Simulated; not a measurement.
Here is an unrelaxed guess for Ho2C.

```cif
data_structure
_symmetry_space_group_name_H-M 'P 1'
_symmetry_Int_Tables_number 1
_cell_length_a 5.7850
_cell_length_b 5.7850
_cell_length_c 3.5463
_cell_angle_alpha 90.000
_cell_angle_beta 90.000
_cell_angle_gamma 90.000
_cell_volume 118.68
loop_
_atom_site_label
_atom_site_type_symbol
_atom_site_fract_x
_atom_site_fract_y
_atom_site_fract_z
_atom_site_occupancy
Ho1 Ho 0.79701 0.20299 0.50000 1
Ho2 Ho 0.70299 0.70299 0.00000 1
Ho3 Ho 0.20299 0.79701 0.50000 1
Ho4 Ho 0.29701 0.29701 0.00000 1
C1 C 0.50000 0.50000 0.50000 1
C2 C 0.00000 0.00000 0.00000 1
```

These are results of DFT PBE, scalar-relativistic, plane waves, PAW, and for the lanthanide a 4f-in-core norm-conserving potential, not measurements. Settings: cutoff 690 eV, Γ-centred mesh 4×4×6 on the computed 6-atom cell, Gaussian smearing of 0.10 eV; no spin polarisation.

The zero of energy is the elements' standard structures at the same level; no fitted shifts are applied.

Question: What does a single point on this coarse mesh give?

Answer: The pressure is 7.1 GPa (the mean over three directions, positive in compression), the largest force is 0.05 eV/Å, and the energy is −0.17 eV/atom against the elements. The shortest distance is 2.43 Å.

Question: Is it a good guess?

Answer: A good one: relaxing gains under 0.1 eV/atom (the start's value is from the coarse mesh, so the gain is rough) in 9 ionic steps and ends at −0.21 eV/atom on the finer mesh. The symmetry stays P4_2/mnm (No. 136). The end has the anti-rutile type. The volume per atom grows by 7.4 %, from 19.8 to 21.2 Å³. The shortest distance goes from 2.43 Å (Ho–C) to 2.47 Å (Ho–C). Conventional cell: a = 5.982 Å, c = 3.562 Å. Ho is surrounded by 3 C at 2.47–2.52 Å and 11 Ho at 3.42–3.56 Å; C is surrounded by 6 Ho at 2.47–2.52 Å.

The last run used a 6×6×10 mesh (in the run's order of axes) for its 6-atom cell and Gaussian smearing of 0.10 eV. The reference form of C is held partly by dispersion forces, which this level lacks. The relaxation can't lower the symmetry of the start, and the grade says only how near the guess is to its own end. Symmetry constrained the relaxation, so the result can be a saddle point.

The lanthanide is trivalent by construction, without f bands, f moments or other valences. The reference runs of the other elements, and any phases without the lanthanide, used 420 eV, which shifts energies against them by under 10 meV/atom. The lanthanide's reference is the lowest of its hcp, dhcp and fcc cells.

Wall-clock times with 6 atoms in the input, where recorded: PBE single point, 7.9 s; PBE cell relaxation (2 runs), 46 s to 1.8 min each. They ran on one thread of Arm Neoverse V2. Launch command: `dft run input.yaml --threads 1 --pin off --max-ram 2560MiB --backend cpu --events-out ev --progress --plain --runs-dir out`. Each time covers all that its run computed. The hosts were shared with other jobs. The program was a development build.
